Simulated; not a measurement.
Computed with an electronic-structure code, DFT PBE, scalar-relativistic, plane waves, PAW. Settings: cutoff 420 eV, Γ-centred meshes spaced at most about 0.3 Å⁻¹, and about 0.25 Å⁻¹ or finer for metals (2π included), Gaussian smearing. No spin polarisation.

All energies are static (0 K, no zero-point motion).

**Question.** Which of these relaxed structures of Ta5O is the lowest in energy?
A.

Space group P4/mmm (No. 123). a = 2.778 Å, b = 2.778 Å, c = 12.539 Å, α = 90.00°, β = 90.00°, γ = 90.00°
```tsv
atom	site	symmetry	x	y	z
Ta	2h	4mm	0.5000	0.5000	0.3070
Ta	2g	4mm	0.0000	0.0000	0.1217
Ta	1b	4/mmm	0.0000	0.0000	0.5000
O	1c	4/mmm	0.5000	0.5000	0.0000
```

B.

Space group P-62m (No. 189). a = 4.997 Å, b = 4.997 Å, c = 4.789 Å, α = 90.00°, β = 90.00°, γ = 120.00°
```
atom  site  symmetry       x       y       z
  Ta    2c      -6.. 0.6667  0.3333  0.0000
  Ta    3g       m2m  0.3376  0.0000  0.5000
   O    1a      -62m  0.0000  0.0000  0.0000
```

**Answer.** A. The other, B, lies 0.61 eV/atom higher. Counting Ta atoms around O (those within 1.25 times the shortest such distance or 1.15 times the sum of covalent radii, 1.27 where that leaves under three; the shortest distance is added where it exceeds 1.18 times the sum of covalent radii): A has O 8; B has O 12 from 2.9 Å. Both come from invented guesses.

Spin–orbit coupling, which can matter for Ta, is left out. A magnetic state wasn't ruled out in cells without spin, among them P4/mmm, P-62m. Cells relaxed within their symmetry can be saddle points. Some candidate types were left out of the draw beforehand, so a known form may be missing.
